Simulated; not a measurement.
**V2H: from a trial structure to a relaxed crystal**

The calculation used DFT PBE, scalar-relativistic, plane waves, PAW. Cutoff 420 eV, Γ-centred k mesh, Gaussian smearing, no spin polarisation in the final step.

V2H was placed on the cubic Laves (C15) structure type (Fd-3m, No. 227), with H in place of Mg, V in place of Cu, at a guessed volume.

```yaml
crystal:
  lattice:
    - [0.00000, 3.06192, 3.06192]
    - [3.06192, 0.00000, 3.06192]
    - [3.06192, 3.06192, 0.00000]
  atoms:
    - { symbol: V, position: [0.62500, 0.62500, 0.62500] }
    - { symbol: V, position: [0.12500, 0.62500, 0.62500] }
    - { symbol: V, position: [0.62500, 0.62500, 0.12500] }
    - { symbol: V, position: [0.62500, 0.12500, 0.62500] }
    - { symbol: H, position: [0.00000, 0.00000, 0.00000] }
    - { symbol: H, position: [0.25000, 0.25000, 0.25000] }
```

Steps on the 6×6×6 mesh (6 atoms). 8 of 8 steps are shown, and the free energy counts from the last. Trial steps that were taken back and renewals of the plane-wave basis can be among the rows.

| step | ΔF (meV/atom) | V (Å³/atom) | P (GPa) |
| --- | --- | --- | --- |
| 1 | 417.3 | 9.57 | 48.52 |
| 2 | 127.1 | 10.96 | 21.22 |
| 3 | 20.7 | 12.35 | 4.76 |
| 4 | 14.3 | 13.03 | -1.34 |
| 5 | 13.5 | 12.87 | -0.01 |
| 6 | 1.3 | 12.87 | 1.71 |
| 7 | 0.1 | 13.07 | 0.34 |
| 8 | 0.0 | 13.07 | 0.32 |

A final relaxation ran on a 10×10×10 mesh. The relaxed crystal, Fd-3m (No. 227):

```cif
data_structure
_symmetry_space_group_name_H-M 'Fd-3m:1'
_symmetry_Int_Tables_number 227
_cell_length_a 6.7959
_cell_length_b 6.7959
_cell_length_c 6.7959
_cell_angle_alpha 90.000
_cell_angle_beta 90.000
_cell_angle_gamma 90.000
_cell_volume 313.87
loop_
_atom_site_label
_atom_site_type_symbol
_atom_site_symmetry_multiplicity
_atom_site_Wyckoff_symbol
_atom_site_fract_x
_atom_site_fract_y
_atom_site_fract_z
_atom_site_occupancy
V1 V 16 c 0.12500 0.12500 0.12500 1
H1 H 8 b 0.00000 0.00000 0.50000 1
```

For V2H, the volume per atom is 13.08 Å³, the density is 4.35 g/cm³ and the energy over the elements is 1.44 eV/atom. The gap on the 10×10×10 mesh is 0 eV (a metal).

The zero of energy is the elements' standard structures at the same level (H₂ as a molecule); no fitted shifts are applied.

The final run used a 10×10×10 mesh on its 6-atom cell and 0.10 eV smearing. For metals, differences of a few meV/atom aren't resolved.

A structure relaxed within its symmetry needn't be a true minimum.

Cost: 3 runs of about 0.62 core-minutes in all, on Intel Xeon Platinum 8488C (Sapphire Rapids) (shared hosts).